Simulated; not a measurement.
This Al3InN4 structure is the end of a relaxation. The cell was found from a structure generator's guess, not taken from experiment.

Theory: DFT PBE, scalar-relativistic, plane waves, PAW. Cutoff 420 eV, Γ-centred mesh, Gaussian smearing, no spin polarisation.

```
CELL_PARAMETERS angstrom
-2.15074 2.15074 4.21650
2.15074 -2.15074 4.21650
2.15074 2.15074 -4.21650
ATOMIC_POSITIONS crystal
Al 0.00000 0.00000 0.00000
Al 0.75000 0.25000 0.50000
Al 0.25000 0.75000 0.50000
In 0.50000 0.50000 0.00000
N 0.76786 0.76786 0.00000
N 0.23214 0.23214 0.00000
N 0.50000 0.00000 0.50000
N 0.00000 0.50000 0.50000
```

The zero of energy is the elements' standard structures at the same level (N₂ as a molecule); no fitted shifts are applied.

(1) What space group does it have?

(2) What is its formation energy per atom?

(3) Is it a metal?

Results:

(1) I4/mmm (No. 139), with Al and In ordered on rock salt sites. Conventional cell: a = 4.301 Å, c = 8.433 Å. Al on a site of symmetry 4/mmm has 2 N at 1.96 Å and 4 N at 2.15 Å; around Al on a site of symmetry -4m2 lie 6 N at 2.11–2.16 Å; In is surrounded by 6 N at 2.15–2.26 Å; around N on a site of symmetry 4mm lie 1 Al at 1.96 Å, 4 Al at 2.16 Å and 1 In at 2.26 Å; 1 more site not described.

(2) −0.611 eV/atom.

(3) No, the gap on the 10×10×10 mesh is 2.20 eV.

The last run used a 10×10×10 mesh for its 8-atom cell and Gaussian smearing of 0.02 eV. Kohn–Sham gaps at this level usually fall short of measured ones. A later test with randomly moved atoms came back to the same energy, though modes that don't fit the test's cell weren't probed. Another cell of Al3InN4 relaxed alike, in P-4m2, lies 0.32 eV/atom lower, so this cell isn't the stable form at this level.

Wall time of the runs with 8 atoms in the input, where recorded: PBE single point (2 runs), 11 to 46 s each; PBE cell relaxation (3 runs), 91 s to 1.7 min each. They ran on one thread of Arm Neoverse N1. Launch command: `dft run input.yaml --threads 1 --pin off --max-ram 2560MiB --backend cpu --events-out ev --progress --plain --runs-dir out`. Each time covers all that its run computed. The hosts were shared, so the times are rough. The program was a development build.
